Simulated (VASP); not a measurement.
A run of VASP 6.6.1 is set up as follows.

INCAR

```
SYSTEM = Ni
PREC = Accurate ; ENCUT = 520
EDIFF = 1E-7 ; ISMEAR = -1
SIGMA = 0.13605693000000002 ; LREAL = .False.
LASPH = .True. ; NELM = 100
ALGO = Normal ; ISIF = 2
LWAVE = .False. ; LCHARG = .False.
GGA = PE ; NBANDS = 17
```

KPOINTS

```
regular mesh
0
Gamma
  9 9 9
  0 0 0
```

The input POSCAR:

```
Ni
1.0
    0.0000000000      2.5498782461      2.5498782461
    2.5498782461      0.0000000000      2.5498782461
    2.5498782461      2.5498782461      0.0000000000
Ni
2
Direct
    0.0000000000      0.0000000000      0.0000000000
    0.2500000000      0.2500000000      0.2500000000
```

Potentials or basis: VASP PAW PBE potentials, release 64 (Ni).

Launch:

```console
$ cat potpaw_PBE.64/Ni/POTCAR > POTCAR
$ mpirun -np 1 vasp_std > vasp.out
```

Question: Predict the pressure.

Answer: 0.1 GPa.

Question: Estimate the band gap on the k mesh.

Answer: None (metal or under the smearing width).

Caveat: the run has no spin polarisation. Spin polarisation is off, so any magnetic state and its effect on volume and gap are missing.

Time and hardware: the PBE single point behind this (2 atoms in its input) needed 18 s of wall time on one MPI rank of Intel Xeon Platinum 8488C (Sapphire Rapids). The host was shared with other jobs, which can slow a run.
